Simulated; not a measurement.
Structure search for Ga2SnO4

The calculation used DFT PBE, scalar-relativistic, plane waves, PAW. Settings: cutoff 420 eV, Γ-centred meshes spaced at most about 0.3 Å⁻¹, and about 0.25 Å⁻¹ or finer for metals (2π included), Gaussian smearing. No spin polarisation.

Energies over the elements count from the elements' standard structures at the same level (O₂ as a molecule), with no fitted energy shifts. The references include grey tin.

These are static total energies at zero pressure. The comparison covers the computed candidates alone. Kohn–Sham gaps at this level usually fall short of measured ones. The zero gap of R-3m may come from the functional, which often closes small gaps.

Invented guesses were relaxed alike, and ends that match in structure were merged. ΔE counts from the first row. Coordination counts O atoms around Ga and Sn (those within 1.25 times the shortest such distance or 1.15 times the sum of covalent radii; a plus sign parts nearer from farther groups; the shortest distance is added where it is long for a bond). The ends were matched against large subsets of the Crystallography Open Database and the Materials Project, so a missing match doesn't prove that a structure is unreported.

```
#                         reached from     type and space group  atoms  Å³/atom             coordination  ΔE (meV/atom)  gap on mesh (eV)  in databases
1                          random cell               P1 (No. 1)      7     16.3               Ga 4, Sn 3              0              2.74      no match
2                Cu2SnSe4 type (I-42m)          I-42m (No. 121)      7     15.9               Ga 4, Sn 4            132              1.48      no match
3  a cell proposed by chemical analogy  spinel, Fd-3m (No. 227)     14     12.8               Ga 6, Sn 4            145              1.34      no match
4  a cell proposed by chemical analogy         P6_322 (No. 182)     14     15.4  Ga 4, Sn 6+3 from 2.8 Å            162              2.48      no match
5  a cell proposed by chemical analogy           R-3m (No. 166)      7     13.6  Ga 1+4, Sn 6 from 2.5 Å            194              0.00      no match
6                          random cell            Fmmm (No. 69)      7     20.6               Ga 4, Sn 4            213              0.70      no match
```

The lowest: Space group P1 (No. 1), triclinic, a = 5.238 Å, b = 5.252 Å, c = 5.287 Å, α = 65.4°, β = 63.8°, γ = 65.6°. Ga on its first site has 4 O at 1.83–1.90 Å; around Ga on its second site lie 4 O at 1.84–1.93 Å; around Sn lie 3 O at 2.17–2.21 Å; O on its first site is surrounded by 2 Ga at 1.83–1.84 Å; O on its second site has 2 Ga at 1.87–1.90 Å and 1 Sn at 2.17 Å; 2 more sites not described. Its energy over the elements is −1.617 eV/atom. Whether it is stable depends on the other phases of the system, which aren't compared here. An observed structure of this formula, if there is one, may be missing.

```cif
data_structure
_symmetry_space_group_name_H-M 'P 1'
_symmetry_Int_Tables_number 1
_cell_length_a 5.2385
_cell_length_b 5.2519
_cell_length_c 5.2867
_cell_angle_alpha 65.351
_cell_angle_beta 63.801
_cell_angle_gamma 65.641
_cell_volume 113.87
loop_
_atom_site_label
_atom_site_type_symbol
_atom_site_fract_x
_atom_site_fract_y
_atom_site_fract_z
_atom_site_occupancy
Ga1 Ga 0.60195 0.61842 0.89587 1
Ga2 Ga 0.33231 0.37422 0.65190 1
Sn1 Sn 0.93349 0.83805 0.15272 1
O1 O 0.66169 0.42465 0.64722 1
O2 O 0.31640 0.51065 0.26881 1
O3 O 0.97269 0.59844 0.87899 1
O4 O 0.32297 0.98784 0.82241 1
```

The second: Space group I-42m (No. 121), tetragonal, a = 4.431 Å, c = 11.338 Å. Ga is surrounded by 4 O at 1.89 Å; around Sn lie 4 O at 2.35 Å; O is surrounded by 2 Ga at 1.89 Å and 1 Sn at 2.35 Å. Counting O atoms around Ga and Sn, the first has Ga 4, Sn 3 and the second has Ga 4, Sn 4. Cells relaxed within their symmetry can be saddle points.

```cif
data_structure
_symmetry_space_group_name_H-M 'I-42m'
_symmetry_Int_Tables_number 121
_cell_length_a 4.4315
_cell_length_b 4.4315
_cell_length_c 11.3382
_cell_angle_alpha 90.000
_cell_angle_beta 90.000
_cell_angle_gamma 90.000
_cell_volume 222.66
loop_
_atom_site_label
_atom_site_type_symbol
_atom_site_symmetry_multiplicity
_atom_site_Wyckoff_symbol
_atom_site_fract_x
_atom_site_fract_y
_atom_site_fract_z
_atom_site_occupancy
Ga1 Ga 4 d 0.50000 0.00000 0.25000 1
Sn1 Sn 2 b 0.50000 0.50000 0.00000 1
O1 O 8 i 0.75555 0.24445 0.34300 1
```

Some structure types and database cells were kept out of the candidates from the start, so a known form may be missing.
